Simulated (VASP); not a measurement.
Crystal: SiS2.

```
CELL_PARAMETERS angstrom
1.64106 0.94747 5.93190
-1.64106 0.94747 5.93190
0.00000 -1.89493 5.93190
ATOMIC_POSITIONS crystal
Si 0.00000 0.00000 0.00000
S 0.25963 0.25963 0.25963
S 0.74037 0.74037 0.74037
```

The cell was built by a generator and needn't be a form met in nature.

Base run:

- Program: VASP 6.6.1
- Functional: PBEsol
- Potentials or basis: VASP PAW PBE potentials, release 64 (Si, S)
- Cutoff: 520 eV
- k mesh: 6 × 6 × 6
- Occupations: gaussian, width 0.01 eV
- Spin: no spin polarisation

Its results: band gap on the k mesh 1.12 eV, indirect (least direct gap 1.69 eV); pressure -0.3 GPa; largest force 0.019 eV/Å.

The run is repeated on the same cell with these changes: functional from PBEsol to HSE06; k mesh from 6 × 6 × 6 to 4 × 4 × 4. What comes out?

Band gap on the k mesh 2.22 eV, indirect (least direct gap 2.67 eV); pressure -0.6 GPa; largest force 0.447 eV/Å.

Several settings changed at once, so the effect can't be laid on one alone.

Caveats: some runs use coarse meshes; the PAW data sets were made with another functional, which shifts forces and pressure a little.

A k mesh can miss the band edges.

Wall time of the runs with 3 atoms in the input: PBEsol single point, 47 s; HSE06 single point, 23 min. They ran on one MPI rank of Intel Xeon Platinum 8488C (Sapphire Rapids). Launch command: `mpirun -np 1 vasp_std > vasp.out`. Each time covers all that its run computed. The hosts were shared with other jobs, which can slow a run.
